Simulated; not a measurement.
Computed properties of CsH (wurtzite)

All numbers come from a PAW code. The calculation is non-magnetic, and the structure need not be a phase that has been made.

Structure: CsH in the wurtzite structure (it has left that coordination), at its r2SCAN minimum. The symmetry is P6_3/mmc (No. 194, hexagonal); conventional cell a = 5.339 Å, c = 6.352 Å, 39.21 Å³ an atom. Around Cs lie 5 H at 3.08–3.18 Å; around H lie 5 Cs at 3.08–3.18 Å. The cell started from the wurtzite prototype, but the relaxation took it to the higher symmetry P6_3/mmc (No. 194), so the name no longer describes it.

```cif
data_structure
_symmetry_space_group_name_H-M 'P 1'
_symmetry_Int_Tables_number 1
_cell_length_a 5.3394
_cell_length_b 5.3394
_cell_length_c 6.3516
_cell_angle_alpha 90.000
_cell_angle_beta 90.000
_cell_angle_gamma 120.000
_cell_volume 156.82
loop_
_atom_site_label
_atom_site_type_symbol
_atom_site_fract_x
_atom_site_fract_y
_atom_site_fract_z
_atom_site_occupancy
Cs1 Cs 0.33333 0.66667 0.93750 1
Cs2 Cs 0.66667 0.33333 0.43750 1
H1 H 0.33333 0.66667 0.43750 1
H2 H 0.66667 0.33333 0.93750 1
```

On this one geometry the levels give:
```csv
level,k mesh,gap (eV),kind,edges,least direct gap (eV),rough cost
LDA,6×6×4,2.65,indirect,"H → (0, 1/3, 1/4)",2.75,4 core-seconds
PBE,6×6×4,2.96,indirect,"H → (0, 1/3, 1/4)",3.07,9 core-seconds
PBE+SOC,6×6×4,2.92,indirect,"H → (0, 1/3, 1/4)",3.06,25 core-seconds
r2SCAN,6×6×4,3.20,indirect,"H → (0, 1/3, 1/4)",3.35,10 core-seconds
"G0W0@PBE (468 empty bands, 120 eV, 6×6×2)",6×6×2,4.74,–,H → Γ–M (0.67) (mesh),–,11 core-minutes
```
PBE: smearing of 0.02 eV; the others have fixed occupations.
Wave cutoffs: 420 eV, 500 eV (r2SCAN).
Points off the special ones are mesh points or PBE's searched band edges, reused at the other levels.
The G0W0 gap is PBE's gap over the path plus the quasiparticle shift read on the mesh. The G0W0 figures hold for the stated bands, cutoff and mesh and aren't extrapolated.
Costs come from shared machines and give only the order; PBE's includes the band path.

With r2SCAN the valence top lies at H and the conduction bottom at k = (0, 1/3, 1/4), 3.20 eV higher; the smallest vertical gap, at L–M (0.10 of the way from L), is 3.35 eV. Spin-orbit coupling changes the PBE gap by -0.04 eV, to 2.92 eV.

Taking G0W0@PBE (468 empty bands, 120 eV, 6×6×2), 4.74 eV, as the yardstick (a computed one, not at the basis limit), r2SCAN comes nearest, -1.54 eV off; G0W0 itself took about 60 times r2SCAN's cost. The others: PBE -1.78, LDA -2.09 eV. The yardstick's own error is a tenth of an eV or more. For gaps to 0.1 eV, spin-orbit coupling (up to 0.04 eV here) can be left out. All these functionals give a gap of the same kind, indirect.

PBE (ground state on 6×6×4): The electronic dielectric tensor ε∞ is 2.58 along x and y, 2.70 along z. Born charges, averaged over directions: Cs +1.03, H -1.03 e. r2SCAN (ground state on 6×6×4): The clamped-ion dielectric constant comes out as 2.45 along x and y, 2.54 along z. Born charges, averaged over directions: Cs +1.02, H -1.02 e.

Only the levels marked +SOC include spin-orbit coupling.

Coordinates of k points refer to the reciprocal vectors of the primitive cell of the runs.
